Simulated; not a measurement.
These are results of an electronic-structure code, DFT PBE, scalar-relativistic, plane waves, PAW, not measurements. All cells share a 420 eV cutoff and Γ-centred k meshes spaced about 0.3 Å⁻¹ or finer (0.25 for metals, 2π included). Spin is collinear in cells that carry moments; the others ran without spin or lost their moments.

These are static total energies at zero pressure.

Two relaxed structures of Na₂Pd₂O₃:

A. (no moments) Space group I4/mmm (No. 139), tetragonal, a = 4.447 Å, c = 9.513 Å. Around Na lie 2 O at 2.22 Å, 2 O at 2.38 Å, 4 Pd at 3.13 Å and 4 Na at 3.14 Å; around Pd lie 5 O at 2.20–2.23 Å and 4 Na at 3.13 Å; around O on a site of symmetry -4m2 lie 4 Pd at 2.23 Å and 2 Na at 2.38 Å; O on a site of symmetry 4/mmm is surrounded by 2 Pd at 2.20 Å and 4 Na at 2.22 Å.

B. (parallel moments up to 0.3 μB) Space group I4/mmm (No. 139), tetragonal, a = 4.661 Å, c = 8.073 Å. Na is surrounded by 1 O at 2.18 Å, 4 O at 2.34 Å, 4 Pd at 2.98 Å and 4 Pd at 3.19 Å; Pd has 2 O at 2.02 Å, 2 O at 2.33 Å, 4 Na at 2.98 Å and 4 Na at 3.19 Å; O on a site of symmetry -4m2 is surrounded by 2 Pd at 2.02 Å and 4 Na at 2.34 Å; O on a site of symmetry 4/mmm is surrounded by 2 Na at 2.18 Å and 4 Pd at 2.33 Å.

Question: Which placement of the atoms is lower in energy, and by how much?

Answer: B is lower, by 108 meV/atom. The two share one framework of sites and differ in which element sits where. A has space group I4/mmm (No. 139), 13.4 Å³/atom and no gap on its mesh; B has space group I4/mmm (No. 139), 12.5 Å³/atom and no gap. Counting O atoms around Na and Pd (those within 1.25 times the shortest such distance or 1.15 times the sum of covalent radii; a plus sign parts nearer from farther groups), A has Na 4, Pd 5 and B has Na 5, Pd 2+2. Their magnetic states differ too, which can make part of the margin. The denser one is the lower, and pressure would at first widen the difference. Both come from invented guesses.

Another magnetic order may lie lower.

Wall times, where recorded: PBE cell relaxation (8 runs, 7 atoms), 51 s to 4.8 min each on one thread; PBE phonon run, 9.5 min on 3 threads. They ran on Arm Neoverse V1. Launch command of the longest: `dft run input.yaml --threads 3 --pin off --max-ram 7680MiB --backend cpu --events-out ev --progress --plain --runs-dir out`. Each time covers all that its run computed. The hosts were shared with other jobs. The program was a development build.
